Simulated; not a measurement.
All numbers below come from DFT PBE, scalar-relativistic, plane waves, PAW. All cells share a 420 eV cutoff and Γ-centred k meshes spaced at most about 0.3 Å⁻¹ (about 0.25 or finer for metals, 2π included). No spin polarisation.

These are static total energies at zero pressure.

Question: Which of these relaxed structures of ScGaTe3 is the lowest in energy?
A.

```
Sc Ga Te
1.0
     4.00145    0.00000    0.00000
     0.00000    4.00145    0.00000
     0.00000    0.00000    9.15795
Sc Ga Te
1 1 3
Cartesian
  2.0007 2.0007 0.0000
  0.0000 0.0000 4.5790
  2.0007 2.0007 2.8991
  2.0007 2.0007 6.2589
  0.0000 0.0000 0.0000
```

B.

```
Sc Ga Te
1.0
     2.99473   -5.33737    0.00000
     2.99473    5.33737    0.00000
     0.00000    0.00000    5.40103
Sc Ga Te
1 1 3
Direct
  0.50000 0.50000 0.00000
  0.00000 0.00000 0.00000
  0.21762 0.78238 0.50000
  0.78238 0.21762 0.50000
  0.50000 0.50000 0.50000
```

C.

```
Sc Ga Te
1.0
     5.33829    0.00000    0.00000
     0.00000    5.33829    0.00000
     0.00000    0.00000    5.33829
Sc Ga Te
1 1 3
Direct
  0.00000 0.00000 0.00000
  0.50000 0.50000 0.50000
  0.50000 0.50000 0.00000
  0.00000 0.50000 0.50000
  0.50000 0.00000 0.50000
```

D.

```
Sc Ga Te
1.0
     3.57651    2.06490    3.87181
    -3.57651    2.06490    3.87181
     0.00000   -4.12980    3.87181
Sc Ga Te
1 1 3
Direct
  0.00000 0.00000 0.00000
  0.50000 0.50000 0.50000
  0.00000 0.00000 0.50000
  0.50000 0.00000 0.00000
  0.00000 0.50000 0.00000
```

Answer: A. The next of these, D, lies 69 meV/atom higher. Forms: A P4/mmm; D R-3m; B Cmmm; C cubic perovskite type, Pm-3m. Counting Te atoms around Ga and Sc (those within 1.25 times the shortest such distance or 1.15 times the sum of covalent radii, 1.27 where that leaves under three; a plus sign parts nearer from farther groups; the shortest distance is added where it exceeds 1.18 times the sum of covalent radii): A has Sc 6, Ga 8 from 3.3 Å; D has Sc 6, Ga 6+6 from 3.6 Å; B has Sc 2, Ga 4+4 from 3.6 Å; C has Sc 12 from 3.8 Å, Ga 6. B holds Te–Te nets (shortest 3.01 Å) (bonds between like non-metal atoms; other contacts aren't counted). All come from invented guesses.

The k mesh leaves some 4 meV/atom of noise in the energy of each metallic cell. These runs have no spin–orbit coupling, which can matter for Te. Cells relaxed within their symmetry can be saddle points. Some candidate types were left out of the draw beforehand, so a known form may be missing.
